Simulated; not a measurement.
Computed with DFT PBE, scalar-relativistic, plane waves, PAW. Settings: cutoff 420 eV, Γ-centred meshes spaced at most about 0.3 Å⁻¹, and about 0.25 Å⁻¹ or finer for metals (2π included), Gaussian smearing. Spin is collinear in cells that carry moments; the others ran without spin or lost their moments.

These are static total energies at zero pressure.

Compare these two cells of In4Ru, each relaxed at this level.

A. (parallel moments up to 2.6 μB) Space group Pm-3m (No. 221), cubic, a = 5.521 Å. In on a site of symmetry m-3m has 6 In at 2.76 Å; In on a site of symmetry 4/mmm is surrounded by 2 In at 2.76 Å, 4 Ru at 3.90 Å and 8 In at 3.90 Å; Ru has 12 In at 3.90 Å.

B. (no moments) Space group Pm-3m (No. 221), cubic, a = 5.204 Å. In on a site of symmetry m-3m is surrounded by 12 In at 3.68 Å; around In on a site of symmetry 4/mmm lie 2 Ru at 2.60 Å and 12 In at 3.68 Å; around Ru lie 6 In at 2.60 Å.

Question: Which placement of the atoms is lower in energy, and by how much?

Answer: B is lower, by 1.19 eV/atom. The two share one framework of sites and differ in which element sits where. A has space group Pm-3m (No. 221), 33.7 Å³/atom and no gap on its mesh; B has space group Pm-3m (No. 221), 28.2 Å³/atom and no gap. Counting all near atoms (those within 1.25 times the shortest distance at each site; a plus sign parts nearer from farther groups; a slash parts the counts of unlike sites), A has In 2/6, Ru 12+8 and B has In 2/12+8, Ru 6. Their magnetic states differ too. The denser one is the lower, and pressure would at first widen the difference. Even the lower one lies +0.09 eV/atom against the reference forms of the elements (uncorrected), so neither is stable at this level. Both come from invented guesses. The lowest form computed isn't among them: it has space group Im-3m (No. 229), 24.7 Å³/atom and lies 113 meV/atom below the best shown.

The magnetic state reached may not be the lowest.
